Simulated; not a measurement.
**SrMgH₄ in 7 trial structures**

SrMgH₄ was placed in 7 structures, borrowed from other compounds or built from prototypes, and relaxed with PBEsol and then r2SCAN+rVV10, symmetry kept. Energies are static, from a final single point; gaps are the least over its mesh and special points. No spin polarisation and no zero-point or thermal terms; whether a cell exists isn't addressed.

```
                 start  ends in  volume (Å³/atom)  energy, r2SCAN+rVV10 (meV/atom)  gap, r2SCAN+rVV10 (eV)    shaken (PBEsol)
 RbAlF4 type (No. 123)   P4/mmm             12.49                              134                    0.69      falls 212 meV
  AlSbO4 type (No. 65)     Cmmm             14.33                               18                    1.84       falls 23 meV
  CuTeO4 type (No. 65)     P2/m             13.45                                0                    1.37  returns (6 atoms)
   InPS4 type (No. 82)      I-4             12.36                               14                    3.25       falls 29 meV
  CaPbI4 type (No. 10)     P2/m             11.66                               92                    0.91  returns (6 atoms)
NdInCu4 type (No. 216)    F-43m             11.40                              952                   metal      falls 822 meV
 NaHoF4 type (No. 123)   P4/mmm             12.33                               41                   metal       falls 26 meV
```
Energies count from the lowest cell; the last column tells what a randomly displaced small cell does when relaxed without symmetry, which tests only the distortions that fit it.

Of the symmetric cells the lowest is the one started from CuTeO4 type (No. 65), which ends in P2/m (No. 10), 14 meV an atom below the next (InPS4 type (No. 82)). With PBEsol alone and the shaken cells counted, the lowest of the cells computed is the shaken one from RbAlF4 type (No. 123) (Amm2), about 73 meV an atom below the lowest symmetric cell, that from CuTeO4 type (No. 65). Other structures, not tried here, could lie lower.

The falls are PBEsol's, in meV an atom on the shaken cell's own mesh; a cell that falls isn't a minimum, and its place in the table may change once it distorts.

The cells in order of energy (the first three):
- CuTeO4 type (No. 65): P2/m, 13.45 Å³ an atom. Sr is surrounded by 8 H at 2.35–2.63 Å; Mg is surrounded by 6 H at 1.82–2.22 Å; H is surrounded by 2 Mg at 2.22 Å and 2 Sr at 2.51–2.63 Å; H is surrounded by 1 Mg at 1.82 Å and 2 Sr at 2.35 Å.
- InPS4 type (No. 82): I-4, 12.36 Å³ an atom. Sr is surrounded by 8 H at 2.56–2.59 Å; Mg is surrounded by 4 H at 1.84 Å; H is surrounded by 1 Mg at 1.84 Å and 2 Sr at 2.56–2.59 Å.
- AlSbO4 type (No. 65): Cmmm, 14.33 Å³ an atom. Around Sr lie 6 H at 2.31–2.45 Å; around Mg lie 6 H at 1.81–2.18 Å; around H lie 1 Mg at 1.81 Å and 2 Sr at 2.31 Å; around H lie 2 Mg at 2.18 Å and 1 Sr at 2.45 Å.

The lowest symmetric cell:
```xyz
6
Lattice="5.2647 0.0000 0.3081 0.0000 3.6892 0.0000 -0.9699 0.0000 4.0990" Properties=species:S:1:pos:R:3 pbc="T T T"
Sr    0.0000    0.0000    0.0000
Mg    2.1474    1.8446    2.2035
H     3.3642    0.0000    1.9441
H     1.3290    1.8446    0.5760
H     0.9306    0.0000    2.4630
H     2.9658    1.8446    3.8311
```

Wall time of the runs with 6 atoms in the input: r2SCAN+rVV10 single point (7 runs), 6.9 to 38 s each; PBEsol relaxation (14 runs), 5.7 s to 4.2 min each; r2SCAN+rVV10 relaxation (7 runs), 19 s to 1.7 min each. They ran on 2 threads of various Arm Neoverse and Intel Xeon processors. Launch command: `dft run input.yaml --threads 2 --pin off --max-ram 2211MiB --backend cpu --events-out ev --progress --plain --runs-dir out`. Each time covers all that its run computed. The hosts were shared, so the times are rough. The program was a development build.
